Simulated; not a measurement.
Input and steps of a relaxation of cell and atoms on In₄As₃N, ordered on the zincblende lattice (P-43m) with 8 atoms a cell (a plane-wave code, r2SCAN). The starting cell comes from a relaxation with PBE.

```yaml
crystal:
  lattice:
    - [5.8950778642, 0.0, 0.0]
    - [0.0, 5.8950778642, 0.0]
    - [0.0, 0.0, 5.8950778642]
  atoms:
    - { symbol: "N", position: [0.0, 0.0, 0.0] }
    - { symbol: In, position: [0.7762929706, 0.7762929706, 0.7762929706] }
    - { symbol: As, position: [0.5, 0.5, 0.0] }
    - { symbol: In, position: [0.2237070294, 0.2237070294, 0.7762929706] }
    - { symbol: As, position: [0.5, 0.0, 0.5] }
    - { symbol: In, position: [0.2237070294, 0.7762929706, 0.2237070294] }
    - { symbol: As, position: [0.0, 0.5, 0.5] }
    - { symbol: In, position: [0.7762929706, 0.2237070294, 0.2237070294] }
kpoints:
  mp_grid: { grid: [4, 4, 4] }
hamiltonian:
  xc: r2scan
scf:
  occupations: { method: fermi_dirac, width: 0.02 }
relax:
  f_tol: 0.005
  cell: {}
```

The trajectory has 5 recorded frames, each with fractional positions and then forces in eV/Å along x, y and z. The last, and any step after a large change of cell, is solved on a basis re-selected at its cell; pressure is positive in compression.

Step 1: energy 0.0 meV/atom from step 1, largest force component 0.008 eV/Å, pressure -2.31 GPa; a = 5.895 Å, b = 5.895 Å, c = 5.895 Å, α = 90.00°, β = 90.00°, γ = 90.00°
```
N  0.0000 0.0000 0.0000     0.000   0.000   0.000
In 0.7763 0.7763 0.7763    -0.008  -0.008  -0.008
As 0.5000 0.5000 0.0000     0.000   0.000   0.000
In 0.2237 0.2237 0.7763     0.008   0.008  -0.008
As 0.5000 0.0000 0.5000     0.000   0.000   0.000
In 0.2237 0.7763 0.2237     0.008  -0.008   0.008
As 0.0000 0.5000 0.5000     0.000   0.000   0.000
In 0.7763 0.2237 0.2237    -0.008   0.008   0.008
```

Step 2: energy -3.5 meV/atom from step 1, largest force component 0.099 eV/Å, pressure +1.72 GPa; a = 5.780 Å, b = 5.780 Å, c = 5.780 Å, α = 90.00°, β = 90.00°, γ = 90.00°
```
N  0.0000 0.0000 0.0000     0.000   0.000   0.000
In 0.7751 0.7751 0.7751     0.099   0.099   0.099
As 0.5000 0.5000 0.0000     0.000   0.000   0.000
In 0.2249 0.2249 0.7751    -0.099  -0.099   0.099
As 0.5000 0.0000 0.5000     0.000   0.000   0.000
In 0.2249 0.7751 0.2249    -0.099   0.099  -0.099
As 0.0000 0.5000 0.5000     0.000   0.000   0.000
In 0.7751 0.2249 0.2249     0.099  -0.099  -0.099
```

Step 3: energy -6.8 meV/atom from step 1, largest force component 0.009 eV/Å, pressure -0.10 GPa; a = 5.828 Å, b = 5.828 Å, c = 5.828 Å, α = 90.00°, β = 90.00°, γ = 90.00°
```
N  0.0000 0.0000 0.0000     0.000   0.000   0.000
In 0.7764 0.7764 0.7764    -0.009  -0.009  -0.009
As 0.5000 0.5000 0.0000     0.000   0.000   0.000
In 0.2236 0.2236 0.7764     0.009   0.009  -0.009
As 0.5000 0.0000 0.5000     0.000   0.000   0.000
In 0.2236 0.7764 0.2236     0.009  -0.009   0.009
As 0.0000 0.5000 0.5000     0.000   0.000   0.000
In 0.7764 0.2236 0.2236    -0.009   0.009   0.009
```

Step 4: energy -6.8 meV/atom from step 1, largest force component 0.000 eV/Å, pressure -0.01 GPa; a = 5.825 Å, b = 5.825 Å, c = 5.825 Å, α = 90.00°, β = 90.00°, γ = 90.00°
```
N  0.0000 0.0000 0.0000     0.000   0.000   0.000
In 0.7763 0.7763 0.7763     0.000   0.000   0.000
As 0.5000 0.5000 0.0000     0.000   0.000   0.000
In 0.2237 0.2237 0.7763     0.000   0.000   0.000
As 0.5000 0.0000 0.5000     0.000   0.000   0.000
In 0.2237 0.7763 0.2237     0.000   0.000   0.000
As 0.0000 0.5000 0.5000     0.000   0.000   0.000
In 0.7763 0.2237 0.2237     0.000   0.000   0.000
```

Step 5: energy -6.7 meV/atom from step 1, largest force component 0.000 eV/Å, pressure -0.01 GPa; a = 5.825 Å, b = 5.825 Å, c = 5.825 Å, α = 90.00°, β = 90.00°, γ = 90.00°
```
N  0.0000 0.0000 0.0000     0.000   0.000   0.000
In 0.7763 0.7763 0.7763     0.000   0.000   0.000
As 0.5000 0.5000 0.0000     0.000   0.000   0.000
In 0.2237 0.2237 0.7763     0.000   0.000   0.000
As 0.5000 0.0000 0.5000     0.000   0.000   0.000
In 0.2237 0.7763 0.2237     0.000   0.000   0.000
As 0.0000 0.5000 0.5000     0.000   0.000   0.000
In 0.7763 0.2237 0.2237     0.000   0.000   0.000
```

The walk took 4 steps and changed the volume by -3.5 %. The last SCF, on a fresh basis, lies 6.7 meV an atom below the first. Final cell: space group P-43m (No. 215), cubic; conventional cell a = 5.825 Å, 24.71 Å³ an atom. N has 4 In at 2.26 Å; In has 1 N at 2.26 Å and 3 As at 2.62 Å; As has 4 In at 2.62 Å.

Command: `dft run input.yaml --threads 4 --pin off --max-ram 6451MiB --backend cpu --events-out ev --progress --plain --runs-dir out`.

Task: What wall time did it need on 4 threads of Arm Neoverse V2, on a shared host, and what peak of host memory did it reach?

Result: About 24 s, with a peak of 0.94 GiB.

Computed, not measured; no magnetism was allowed, and whether the structure is a known phase isn't checked.

Where bands overlap the cell is a metal at that level, and these k meshes limit energies, forces and stress. Overlaps of a few tenths of an eV in semilocal functionals can be an artefact that a hybrid or GW lifts.
